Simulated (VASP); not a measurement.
The system is ZrS2.

```
Zr S
1.0
     4.27540    0.00000    0.00000
    -2.13770    3.70261    0.00000
     0.00000    0.00000    3.60900
Zr S
1 2
Direct
  0.66667 0.33333 0.50000
  0.00000 0.00000 0.50000
  0.33333 0.66667 0.00000
```

The cell was built by a generator and needn't be a form met in nature.

```yaml
Program: VASP 6.6.1
Task: single point
Functional: PBE
Potentials_or_basis: VASP PAW PBE potentials, release 64 (Zr_sv, S)
Cutoff: 520 eV
k_mesh: 7 × 7 × 7
Occupations: fermi-dirac, width 0.05 eV
Spin: no spin polarisation
```

On this cell: pressure -0.1 GPa; largest force under 0.003 eV/Å; band gap on the k mesh 0.22 eV, indirect (least direct gap 0.22 eV).

The same run follows on a disturbed copy (atoms moved at random, drawn with an rms of 0.05 Å):

```xyz
3
Lattice="4.2754 0.0000 0.0000 -2.1377 3.7026 0.0000 0.0000 0.0000 3.6090" Properties=species:S:1:pos:R:3 pbc="T T T"
Zr    2.0928    1.2139    1.8187
S     0.0025   -0.0130    1.8013
S     0.0105    2.4344    0.0628
```

**Question.** What does the disturbed cell give?

**Answer.** The energy moves by +5.2 meV/atom; pressure 0.1 GPa; largest force 0.539 eV/Å; band gap on the k mesh 0.08 eV, indirect (least direct gap 0.09 eV).

Forces in eV/Å, atoms in the order of the input:
```
Zr   0.504  0.109  0.056
S   -0.501 -0.194  0.035
S   -0.002  0.085 -0.092
```

Stress tensor (GPa, compression positive):
```
 0.06  2.16  0.08
 2.16  0.00 -0.02
 0.08 -0.02  0.31
```

Caveats: an odd mesh through Γ misses points on the zone boundary, where band edges often lie.

Of two timed runs behind this (PBE single point; inputs of 3 atoms), the shorter took 24 s of wall time and the longer 58 s, on one MPI rank of Intel Xeon 6975P-C (Granite Rapids). Launch command: `mpirun -np 1 vasp_std > vasp.out`. The hosts were shared with other jobs, which can slow a run.
